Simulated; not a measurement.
Theory: DFT PBE, scalar-relativistic, plane waves, PAW. Settings: cutoff 420 eV, Γ-centred meshes spaced at most about 0.3 Å⁻¹, and about 0.25 Å⁻¹ or finer for metals (2π included), Gaussian smearing. Spin is collinear in cells that carry moments; the others ran without spin or lost their moments.

All energies are static (0 K, no zero-point motion).

Two relaxed structures of TiInS₃:

A. (parallel moments up to 0.8 μB) Space group P4mm (No. 99), tetragonal, a = 4.375 Å, c = 6.350 Å. Ti is surrounded by 4 S at 2.50 Å; around In lie 1 S at 2.40 Å and 4 S at 2.59 Å; S on a site of symmetry 4mm is surrounded by 1 In at 2.40 Å; S on a site of symmetry 2mm has 2 Ti at 2.50 Å and 2 In at 2.59 Å.

B. (no moments) Space group P4/mmm (No. 123), tetragonal, a = 3.393 Å, c = 10.008 Å. Around Ti lie 4 S at 2.40 Å; In is surrounded by 2 S at 2.77 Å and 4 In at 3.39 Å; S on a site of symmetry 4mm has 1 S at 2.24 Å and 1 In at 2.77 Å; S on a site of symmetry 4/mmm has 2 S at 2.24 Å and 4 Ti at 2.40 Å.

Question: Which would you expect to be lower, and how large is the difference?

Answer: A is lower, by 0.53 eV/atom. A has space group P4mm (No. 99), 24.3 Å³/atom and no gap on its mesh; B has space group P4/mmm (No. 123), 23.0 Å³/atom and no gap. Counting S atoms around In and Ti (those within 1.25 times the shortest such distance or 1.15 times the sum of covalent radii, 1.27 where that leaves under three), A has Ti 4, In 5 and B has Ti 4, In 2. B holds S–S units of three or more atoms (shortest 2.24 Å); in A the shortest S–S distance is 3.09 Å. Their magnetic states differ too, which can make part of the margin. Both come from invented guesses. The lowest form computed isn't among them: it has the cubic perovskite type, space group Pm-3m (No. 221), 21.8 Å³/atom and lies 165 meV/atom below the best shown.

Weakly bound directions are ill-defined at this level, which has no dispersion term (P4mm), and this can change margins and order among such cells. In P4/mmm an odd number of electrons in the primitive cell allows no gap without spin; a larger cell or a magnetic state could open one. The magnetic state reached may not be the lowest. Cells relaxed within their symmetry can be saddle points. Some structure types and database cells were kept out of the candidates from the start, so a known form may be missing.
